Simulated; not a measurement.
# MgZnO2: the band gap up the ladder of functionals

The task here is to estimate one member of a computed series from the others.

The runs shown are made with an electronic-structure code. PAW datasets, plane waves. Simulation only: spin-unpolarised, and no claim that this is the phase found in nature.

### Starting point

The cell was relaxed beforehand with r2SCAN.

It is tetragonal, P4/mmm (No. 123); a = 2.999 Å, c = 4.234 Å in the conventional setting, 9.52 Å³ an atom. Around Mg lie 6 O at 2.12 Å; around O lie 2 Mg at 2.12 Å and 4 Zn at 2.12 Å; around Zn lie 6 O at 2.12 Å; around O lie 2 Zn at 2.12 Å and 4 Mg at 2.12 Å.

As a file:

```xyz
4
Lattice="2.9993 0.0000 0.0000 0.0000 2.9993 0.0000 0.0000 0.0000 4.2340" Properties=species:S:1:pos:R:3 pbc="T T T"
Mg    0.0000    0.0000    0.0000
O     0.0000    0.0000    2.1170
Zn    1.4997    1.4997    2.1170
O     1.4997    1.4997    0.0000
```

Set-up of the first run:

Contents of input.yaml:

```yaml
crystal:
  lattice:
    - [2.9993138372, 0.0, 0.0]
    - [0.0, 2.9993138372, 0.0]
    - [0.0, 0.0, 4.2340485261]
  atoms:
    - { symbol: Mg, position: [0.0, 0.0, 0.0] }
    - { symbol: O, position: [0.0, 0.0, 0.5] }
    - { symbol: Zn, position: [0.5, 0.5, 0.5] }
    - { symbol: O, position: [0.5, 0.5, 0.0] }
kpoints:
  mp_grid: { grid: [8, 8, 6] }
  band_path:
    path:
      - [[0.0, 0.0, 0.0], [3.856163345168e-51, 0.5, 2.827948348513e-34], [0.5, 0.5, 2.928893796164e-34], [0.0, 0.0, 0.0], [2.224745404714e-53, -2.279744572415e-50, 0.5], [-2.955438553282e-51, 0.5, 0.5], [0.5, 0.5, 0.5], [2.224745404714e-53, -2.279744572415e-50, 0.5]]
      - [[3.856163345168e-51, 0.5, 2.827948348513e-34], [-2.955438553282e-51, 0.5, 0.5]]
      - [[0.5, 0.5, 2.928893796164e-34], [0.5, 0.5, 0.5]]
    npoints: 10
hamiltonian:
  xc: pbe
scf:
  occupations: { method: fermi_dirac, width: 0.02 }
  n_extra_bands: 5
output:
  forces: true
  stress: true
  eigenvalues: true
  write_density: true
  write_potential: true
  elf: true
  volumetric_format: npy
```

Started as:

```
$ dft run input.yaml --threads 2 --pin off --max-ram 2211MiB --backend cpu --events-out ev --progress --plain --runs-dir out
```

Steps of the session up to this table: PBE bands along the symmetry lines; Single point with r2SCAN; Single point with HSE06; Single point with PBE0.

One table of the session follows, with a row left open; its other results are not shown here.

| level | gap (eV) |
| --- | --- |
| PBE | ? |
| r2SCAN | 2.34 |
| HSE06 | 3.50 |
| PBE0 | 4.21 |

**Question.** Estimate the row for PBE.

**Answer.** gap (eV): 1.66. In the column «gap (eV)» it is the lowest.

Meshes: PBE 8×8×6, r2SCAN 8×8×6, HSE06 6×6×4, PBE0 6×6×4

PBE gives the least gap, 1.66 eV, and PBE0 the largest, 4.21 eV. PBE reaches 48 % of the HSE06 value, and r2SCAN 67 %. PBE0 lies 0.71 eV above HSE06, which differs from it by screening the long-range exchange.

Caveats from the session: Warnings in the runs' records: stress scf threshold loose, stress exchange threshold loose.

Wall time of the runs with 4 atoms in the input: PBE band structure, 3.3 s; r2SCAN single point, 6 s; HSE06 single point, 52 s; PBE0 single point, 55 s. They ran on 2 threads of Arm Neoverse V1. This isn't a like-for-like benchmark. The hosts were shared, so the times are rough. The program was a development build.
